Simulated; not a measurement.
A generator proposed this cell of As₄S₃.

```
As S
1.0
     5.67091    0.00000    0.00000
     0.00000    5.67091    0.00000
     0.00000    0.00000    5.67091
As S
4 3
Direct
  0.28429 0.71571 0.28429
  0.71571 0.28429 0.28429
  0.28429 0.28429 0.71571
  0.71571 0.71571 0.71571
  0.00000 0.00000 0.50000
  0.50000 0.00000 0.00000
  0.00000 0.50000 0.00000
```

The calculation used an electronic-structure code, DFT PBE, scalar-relativistic, plane waves, PAW. Settings: cutoff 420 eV, Γ-centred mesh 4×4×4 on the computed 7-atom cell, Gaussian smearing of 0.10 eV; no spin polarisation.

The zero of energy is the elements' standard structures at the same level; no fitted shifts are applied.

Q: Estimate its pressure, forces and energy as it stands.

A: The pressure is -4.4 GPa (it wants to contract), the largest force is 0.59 eV/Å, and the energy is +0.45 eV/atom against the elements. The shortest distance is 2.59 Å.

Q: How much does it gain on relaxing, and where does it end?

A: Relaxing gains about 0.15 eV/atom (the start's value is from the coarse mesh, so the gain is rough) in 10 ionic steps and ends at +0.30 eV/atom on the finer mesh. The symmetry stays P-43m (No. 215). The volume per atom shrinks by 16.3 %, from 26.1 to 21.8 Å³. The shortest distance stays 2.59 Å (As–S). Conventional cell: a = 5.343 Å. As has 3 S at 2.59 Å and 3 As at 2.77 Å; around S lie 4 As at 2.59 Å.

The last run used an 8×8×8 mesh for its 7-atom cell and Gaussian smearing of 0.10 eV. The reference forms of As and S are held partly by dispersion forces, which this level lacks. The relaxation can't lower the symmetry of the start. Symmetry constrained the relaxation, so the result can be a saddle point.

Wall time of the runs with 7 atoms in the input, where recorded: PBE single point, 1.7 s; PBE cell relaxation (2 runs), 12 to 24 s each. They ran on one thread of AMD EPYC 9R45 (Zen 5). Launch command: `dft run input.yaml --threads 1 --pin off --max-ram 2560MiB --backend cpu --events-out ev --progress --plain --runs-dir out`. The times give a sense of scale, and aren't a controlled comparison. The hosts were shared, and the program was a development build.
